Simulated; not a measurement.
Zn3S: from a trial structure to a relaxed crystal

Method: DFT r2SCAN, scalar-relativistic, plane waves, PAW.

The start puts Zn3S on the anti-BiF3 (D0_3) structure type (Fm-3m, No. 225), with S in place of Bi, Zn in place of F, at a guessed volume.

The final relaxation ran on this input, with the default PAW datasets:

```yaml
crystal:
  lattice:
    - [0.0, 3.2232419068, 3.2232419068]
    - [3.2232419068, 0.0, 3.2232419068]
    - [3.2232419068, 3.2232419068, 0.0]
  atoms:
    - { symbol: Zn, position: [0.5, 0.5, 0.5] }
    - { symbol: Zn, position: [0.25, 0.25, 0.25] }
    - { symbol: Zn, position: [0.75, 0.75, 0.75] }
    - { symbol: S, position: [0.0, 0.0, 0.0] }
basis:
  ecutwfc: 500
kpoints:
  mp_grid: { grid: [12, 12, 12] }
hamiltonian:
  xc: r2scan
scf:
  occupations: { method: gaussian, width: 0.1 }
output:
  forces: true
  stress: true
  eigenvalues: true
relax:
  adjacent_minimum: "off"
  f_tol: 0.01
  max_steps: 80
  cell: { stress_tol: 0.05 }
```

Launched as:

```bash
dft run input.yaml --threads 1 --pin off --max-ram 2560MiB --backend cpu --events-out ev --progress --plain --runs-dir out
```

Time: 17 s on 1 thread of Intel(R) Xeon(R) 6975P-C (Granite Rapids) (shared host), peak memory 0.67 GiB.

The program printed at the end:

```
SCF converged after 4 iterations
Free energy (F): -10881.508032 eV
Harris-Foulkes:  -10881.508032 eV  (|F-HF|=2.36e-11)
Internal energy: -10881.501729 eV  (E = F + TS)
E sigma→0 (E₀):  -10881.504881 eV
Entropy (-TS):   -0.006303 eV (-1.576 meV/atom)
Fermi energy:    9.437721 eV
--- Per-component energies (eV) ---
  E_band       = 103.838266
  E_kinetic    = 495.049073
  E_local      = -5080.422985  (includes V_loc(G=0)·N_el)
  E_nonlocal   = 1876.553944
  E_hartree    = 2138.759609
  E_xc         = -461.551621
  E_vxc        = -252.642130  (∫ρ·V_xc dr)
  E_paw        = -6153.146877  (= ΣΔE_a)
  E_vpaw       = -1225.645755  (= ΣTr[D̂ρ^β])
  E_aug_tail   = -0.000102  (compensation charges beyond the density's cutoff)
  E_vtau       = 13.426858  (kinetic-family band-sum trace: ∫τ·v_τ [+ j·A + Jᵃ·Aᵃ] dr)
  E_ewald      = -3696.085147
  E_core_change = -0.657623  (= ΣΔE_core)
  E_smearing   = -0.006303  (= −TS)
  E_closure    = 0.000000  (closes the sum)
  Σ components = -10881.508032   (vs F -10881.508032, Δ=0.00e0)
--- Forces (eV/Å), atoms counted from 1 ---
  atom   1  Zn     0.00000000     0.00000000     0.00000000
  atom   2  Zn     0.00000000     0.00000000     0.00000000
  atom   3  Zn     0.00000000     0.00000000     0.00000000
  atom   4  S      0.00000000     0.00000000     0.00000000
  max |Σ_I F_I| component: 2.22e-16 eV/Å
--- Stress (GPa, compression-positive) ---
       -0.025620       0.000000       0.000000
        0.000000      -0.025620       0.000000
        0.000000       0.000000      -0.025620
  P = ⅓ Tr σ = -0.0256 GPa (-0.256 kbar)
--- Relaxed structure (1 steps of the walk, 1 accepted, 1 SCFs on fresh bases) ---
  F+E_penalty+E_count = -10881.50803231 eV   max|allowed force component| = 5.551e-17 eV/Å   (the final SCF, on the basis selected at the relaxed cell)
  cell:  # Å, volume = 66.9744 Å³
    - [0.0, 3.223242, 3.223242]
    - [3.223242, 0.0, 3.223242]
    - [3.223242, 3.223242, 0.0]
  atoms:
    - { symbol: Zn, position: [0.500000, 0.500000, 0.500000] }
    - { symbol: Zn, position: [0.250000, 0.250000, 0.250000] }
    - { symbol: Zn, position: [0.750000, 0.750000, 0.750000] }
    - { symbol: S, position: [0.0, 0.0, 0.0] }
```

Absolute energies hang on the potentials; compare differences alone.

The result has space group Fm-3m (No. 225). Zn on Wyckoff site b (1 atom of the primitive cell) has 8 Zn at 2.79 Å and 6 S at 3.22 Å; around Zn on Wyckoff site c (2 atoms of the primitive cell) lie 4 S at 2.79 Å, 4 Zn at 2.79 Å and 6 Zn at 3.22 Å; around S lie 8 Zn at 2.79 Å and 6 Zn at 3.22 Å.

Against the elements it lies at 0.33 eV/atom. Energies over the elements count from the elements' standard structures at the same level, with no empirical corrections.

For metals, differences of a few meV/atom aren't resolved.

A structure relaxed within its symmetry needn't be a true minimum.